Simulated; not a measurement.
Theory: DFT PBE, scalar-relativistic, plane waves, PAW. Settings: cutoff 420 eV, Γ-centred meshes spaced at most about 0.3 Å⁻¹ (2π included), Gaussian smearing. No spin polarisation in the final relaxations.

Temperature and zero-point effects are left out. All come from trial cells, and lower structures may exist.

Question: Order these relaxed structures of Sn4SeS3 by energy, lowest first, with the energy over the lowest of them.
A.

```
Sn Se S
1.0
    12.01838   -2.05989    0.00000
    12.01838    2.05989    0.00000
    -0.72725    0.00000    4.27774
Sn Se S
4 1 3
Direct
  0.94255 0.94255 0.82411
  0.56661 0.56661 0.38474
  0.68998 0.68998 0.01045
  0.31186 0.31186 0.62480
  0.45125 0.45125 0.36665
  0.05288 0.05288 0.96650
  0.20260 0.20260 0.61762
  0.79892 0.79892 0.20514
```

B.

```
Sn Se S
1.0
     4.17598    0.00000    0.00000
     0.00000    4.17598    0.00000
     0.00000    0.00000   11.80666
Sn Se S
4 1 3
Direct
  0.00000 0.00000 0.00000
  0.50000 0.50000 0.25526
  0.00000 0.00000 0.50000
  0.50000 0.50000 0.74474
  0.50000 0.50000 0.00000
  0.00000 0.00000 0.25188
  0.50000 0.50000 0.50000
  0.00000 0.00000 0.74812
```

Answer: A (0 meV/atom), B (28 meV/atom). Forms: A Cm; B Se and S ordered on rock salt sites, P4/mmm. Counting S or Se atoms around Sn (for each partner element, those within 1.25 times its shortest distance or 1.15 times the sum of covalent radii, where it is the nearest in units of that sum or under 1.3; a plus sign parts groups by distance over the sum of covalent radii; the shortest distance is added where it exceeds 1.18 times the sum of covalent radii; a slash parts the counts of unlike sites): A has Sn 3/3+2/5; B has Sn 6/6 from 2.9 Å.

Weakly bound directions are ill-defined at this level, which has no dispersion term (Cm), and this can change margins and order among such cells. Cells relaxed within their symmetry can be saddle points. The Cm cell of Sn4SeS3 came from shaking the P4/mmm one. Some candidate types were left out of the draw beforehand, so a known form may be missing.

Run times: of two of the runs behind this (PBE cell relaxation; inputs of 8 atoms), the shorter took 77 s of wall time and the longer 7.4 min, on one thread of Intel Xeon 6975P-C (Granite Rapids). Launch command: `dft run input.yaml --threads 1 --pin off --max-ram 2560MiB --backend cpu --events-out ev --progress --plain --runs-dir out`. The hosts were shared with other jobs. The program was a development build.
